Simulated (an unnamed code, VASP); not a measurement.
## One calculation of Fe, two programs

The input INCAR:

```
SYSTEM = Fe
ALGO     = Normal         ! electronic algorithm
EDIFF    = 1E-6           ! SCF threshold, eV
ENCUT    = 520            ! plane-wave cutoff, eV
ISIF     = 2              ! what is computed and relaxed
ISMEAR   = -1             ! smearing method
LASPH    = .TRUE.         ! aspherical terms in the spheres
LCHARG   = .FALSE.        ! write CHGCAR
LREAL    = .FALSE.        ! projectors in reciprocal space
LWAVE    = .FALSE.        ! write WAVECAR
NBANDS   = 10             ! bands
NELM     = 80             ! most SCF steps
PREC     = Accurate       ! precision mode
SIGMA    = 0.1            ! smearing width, eV
```

Contents of KPOINTS:

```
k-points
0
G
  16 16 16
  0 0 0
```

File POSCAR:

```
Fe
1.0
    2.2705447984      0.0000000000      0.0000000000
    0.0000000000      2.2705447984      0.0000000000
    0.0000000000      0.0000000000      2.2705447984
Fe
1
Direct
    0.0000000000      0.0000000000      0.0000000000
```

Input for the unnamed code:

```yaml
crystal:
  lattice:
    - [2.2705447984, 0.0, 0.0]
    - [0.0, 2.2705447984, 0.0]
    - [0.0, 0.0, 2.2705447984]
  atoms:
    - { symbol: Fe, position: [0.0, 0.0, 0.0] }
hamiltonian:
  xc: lda
  pseudopotentials:
    kind: paw
    paw:
      Fe: "pseudopotentials/Fe.paw"
basis:
  ecutwfc: 420
  fft_grid_basis: typed
kpoints:
  mp_grid: { grid: [16, 16, 16], shift: [0, 0, 0] }
magnetization:
  spin_polarized: false
scf:
  occupations: { method: fermi_dirac, width: 0.1 }
  lower_state_search: "off"
output:
  stress: true
  write_density: true
  write_potential: true
  elf: true
  volumetric_format: npy
```

Alike in both runs: task single point; functional LDA; k mesh 16 × 16 × 16; occupations fermi-dirac, width 0.1 eV; no spin polarisation.

|  | VASP | unnamed code |
| --- | --- | --- |
| version | VASP 6.6.1 | unnamed code |
| potentials or method | VASP PAW LDA potentials, release 64 (Fe) | plane waves (420 eV) with PAW, scalar-relativistic |
| plane-wave cutoff (eV) | 520 | 420 |
| valence electrons in the cell | 8 | 16 |

VASP gave:

- pressure (GPa): -16.9

Q: Which values does the unnamed code return?

A: Pressure (GPa): -16.4.

The two sets of potentials don't hold the same shells in valence. The unnamed code warned: «pseudo_functional_mismatch».

Caveats: so large a pressure means that the cell lies far from this level's equilibrium, or that cutoff or potentials fall short (VASP); the run has no spin polarisation. Spin polarisation is off, so any magnetic state and its effect on volume and gap are missing.

Run times:

- unnamed code: 1.2 s of wall time on 2 threads of an Arm Neoverse V1.

Each time is that of a single run on a host shared with other jobs, which can slow it. A time includes anything else that the run computed. The unnamed code was a development build.
